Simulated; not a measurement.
## Al2B2As: competing structures

The calculation used DFT PBE, scalar-relativistic, plane waves, PAW. All cells share a 420 eV cutoff and Γ-centred k meshes spaced at most about 0.3 Å⁻¹ (about 0.25 or finer for metals, 2π included). No spin polarisation.

Energies over the elements count from the elements' standard structures at the same level, with no fitted energy shifts.

All energies are static (0 K, no zero-point motion). The comparison covers the computed candidates alone. The k mesh leaves some 4 meV/atom of noise in the energy of each metallic cell. Weakly bound directions are ill-defined at this level, which has no dispersion term (P4/mmm at 13.7 Å³/atom), and this can change margins and order among such cells. The reference form of As is held partly by dispersion forces, which this level lacks.

Invented guesses were relaxed alike, and ends that match in structure were merged. ΔE counts from the first row. Coordination counts As or B atoms around Al (for each partner element, those within 1.25 times its shortest distance or 1.15 times the sum of covalent radii, where it is the nearest in units of that sum or under 1.3; a plus sign parts groups by distance over the sum of covalent radii; the shortest distance is added where it exceeds 1.18 times the sum of covalent radii; a slash parts the counts of unlike sites). The ends were matched against large subsets of the Crystallography Open Database and the Materials Project, so a missing match doesn't prove that a structure is unreported.

```csv
#,reached from,type and space group,atoms,Å³/atom,coordination,ΔE (meV/atom),gap on mesh (eV),in databases
1,Nd2CdCu2 type (Cmmm),Cmmm (No. 65),5,12.8,Al 10,0,0.00,no match
2,"a relaxed cell, shaken at random and relaxed again",Cm (No. 8),5,14.2,Al 5+2/6+1,67,0.00,no match
3,BaGa2H2 type (P-3m1),P-3m1 (No. 164),5,13.3,Al 7,208,0.00,no match
4,random cell,P4/mmm (No. 123),5,14.5,Al 6/10 from 2.6 Å,268,0.00,no match
5,random cell,P-6m2 (No. 187),5,14.4,Al 4,482,0.00,no match
6,random cell,P4/mmm (No. 123),5,13.7,Al 1+4,490,0.00,no match
7,random cell,P6/mmm (No. 191),5,15.1,Al 2,592,0.00,no match
8,ErB2C2 type (P4/mbm),P4/mbm (No. 127),10,14.9,Al 3,696,0.00,no match
```

The lowest: Space group Cmmm (No. 65), orthorhombic, a = 2.998 Å, b = 13.418 Å, c = 3.192 Å. Al is surrounded by 6 B at 2.34–2.45 Å and 4 As at 2.93 Å; around B lie 2 B at 1.63 Å, 6 Al at 2.34–2.45 Å, 2 B at 3.00 Å and 1 As at 3.04 Å; As has 8 Al at 2.93 Å, 2 As at 3.00 Å, 2 B at 3.04 Å and 2 As at 3.19 Å. Its energy over the elements is +0.25 eV/atom. The separate elements lie lower, so it is unstable against them. An observed structure of this formula, if there is one, may be missing.

```xyz
5
Lattice="1.4991 -6.7088 0.0000 1.4991 6.7088 0.0000 0.0000 0.0000 3.1922" Properties=species:S:1:pos:R:3 pbc="T T T"
Al    1.4991    1.9503    0.0000
Al    1.4991   -1.9503    0.0000
B     1.4991    3.6682    1.5961
B     1.4991   -3.6682    1.5961
As    0.0000    0.0000    1.5961
```

The second: Space group Cm (No. 8), monoclinic, a = 7.008 Å, b = 3.363 Å, c = 6.135 Å, β = 99.9°. Al on its first site is surrounded by 4 B at 2.17–2.30 Å, 1 As at 2.61 Å, 3 Al at 2.68–2.77 Å and 2 As at 3.10 Å; Al on its second site is surrounded by 3 B at 2.20–2.21 Å, 1 B at 2.35 Å, 3 Al at 2.68–2.77 Å, 2 As at 3.05 Å, 2 Al at 3.36 Å and 1 As at 3.70 Å; B on its first site is surrounded by 1 As at 2.05 Å and 4 Al at 2.17–2.21 Å; around As lie 3 B at 2.05–2.13 Å and 1 Al at 2.61 Å; 1 more site not described. Counting As or B atoms around Al, the first has Al 10 and the second has Al 5+2/6+1. The first holds B–B chains (shortest 1.63 Å); in the second the shortest B–B distance is 3.36 Å. Shaken at random and relaxed again, row 3 falls into row 2, 141 meV/atom lower, so it is a saddle point or a shallow minimum. Cells without such a test can be saddle points. Some candidate types were left out of the draw beforehand, so a known form may be missing.
